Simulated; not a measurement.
All numbers below come from DFT PBE, scalar-relativistic, plane waves, PAW. Settings: cutoff 420 eV, Γ-centred meshes spaced at most about 0.3 Å⁻¹, and about 0.25 Å⁻¹ or finer for metals (2π included), Gaussian smearing. No spin polarisation.

These are static total energies at zero pressure.

Question: Which of these relaxed structures of HfZr4Ge3 is the lowest in energy?
A. Space group I4/mcm (No. 140), tetragonal, a = 10.741 Å, c = 5.445 Å. Zr is surrounded by 4 Ge at 2.83–2.90 Å, 3 Zr at 3.09–3.22 Å, 2 Ge at 3.15 Å, 4 Zr at 3.42–3.50 Å and 2 Hf at 3.45 Å; around Hf lie 2 Hf at 2.72 Å, 4 Ge at 2.79 Å and 8 Zr at 3.45 Å; around Ge on a site of symmetry 422 lie 2 Ge at 2.72 Å and 8 Zr at 2.83 Å; Ge on a site of symmetry m2m is surrounded by 2 Hf at 2.79 Å, 4 Zr at 2.85–2.90 Å and 4 Zr at 3.15 Å.
B. Space group P-31m (No. 162), trigonal, a = 8.071 Å, c = 5.625 Å. Zr on a site of symmetry m is surrounded by 5 Ge at 2.76–3.03 Å, 8 Zr at 3.37–3.54 Å and 2 Hf at 3.37 Å; Zr on a site of symmetry 32 has 2 Hf at 2.81 Å, 6 Ge at 2.87 Å and 6 Zr at 3.37 Å; Hf is surrounded by 2 Zr at 2.81 Å, 6 Ge at 2.86 Å and 6 Zr at 3.37 Å; Ge has 7 Zr at 2.76–3.03 Å, 2 Hf at 2.86 Å and 2 Ge at 3.31–3.36 Å.

Answer: B. The other, A, lies 39 meV/atom higher. Counting Ge atoms around Hf and Zr (those within 1.25 times the shortest such distance or 1.15 times the sum of covalent radii; a slash parts the counts of unlike sites): B has Hf 6, Zr 5/6; A has Hf 4, Zr 6. Both come from invented guesses.

These runs have no spin–orbit coupling, which can matter for Hf. Cells relaxed within their symmetry can be saddle points. Some structure types and database cells were kept out of the candidates from the start, so a known form may be missing.
